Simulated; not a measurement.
Theory: DFT PBE, scalar-relativistic, plane waves, PAW. Settings: cutoff 420 eV, Γ-centred meshes spaced at most about 0.3 Å⁻¹, and about 0.25 Å⁻¹ or finer for metals (2π included), Gaussian smearing. No spin polarisation.

All energies are static (0 K, no zero-point motion).

Two relaxed structures of Cs3SiPt:

A.

```
CELL_PARAMETERS angstrom
6.47905 0.00000 0.00000
0.00000 6.47905 0.00000
0.00000 0.00000 6.47905
ATOMIC_POSITIONS crystal
Cs 0.00000 0.50000 0.50000
Cs 0.50000 0.50000 0.00000
Cs 0.50000 0.00000 0.50000
Si 0.00000 0.00000 0.00000
Pt 0.50000 0.50000 0.50000
```

B.

```
CELL_PARAMETERS angstrom
6.60338 0.00000 0.00000
0.00000 6.60338 0.00000
0.00000 0.00000 6.60338
ATOMIC_POSITIONS crystal
Cs 0.00000 0.50000 0.50000
Cs 0.50000 0.00000 0.50000
Cs 0.50000 0.50000 0.00000
Si 0.50000 0.50000 0.50000
Pt 0.00000 0.00000 0.00000
```

Question: Which placement of the atoms is lower in energy, and by how much?

Answer: A is lower, by 171 meV/atom. The two share one framework of sites and differ in which element sits where. A has the antiperovskite type, space group Pm-3m (No. 221), 54.4 Å³/atom and no gap on its mesh; B has the antiperovskite type, space group Pm-3m (No. 221), 57.6 Å³/atom and no gap. Counting Cs or Pt atoms around Si (for each partner element, those within 1.25 times its shortest distance or 1.15 times the sum of covalent radii, where it is the nearest in units of that sum or under 1.3; the shortest distance is added where it is long for a bond), A has Si 12 from 4.6 Å and B has Si 6. The denser one is the lower, and pressure would at first widen the difference. Even the lower one lies +0.59 eV/atom against the reference forms of the elements (uncorrected), so neither is stable at this level. In A, around Cs lie 2 Pt at 3.24 Å, 4 Si at 4.58 Å and 8 Cs at 4.58 Å; Si is surrounded by 12 Cs at 4.58 Å; Pt is surrounded by 6 Cs at 3.24 Å. In B, Cs is surrounded by 2 Si at 3.30 Å, 4 Pt at 4.67 Å and 8 Cs at 4.67 Å; Si is surrounded by 6 Cs at 3.30 Å; Pt has 12 Cs at 4.67 Å. Both come from invented guesses. The lowest form computed isn't among them: it has space group P6/mmm (No. 191), 47.8 Å³/atom and lies 0.57 eV/atom below the best shown.

These runs have no spin–orbit coupling, which can matter for Pt.
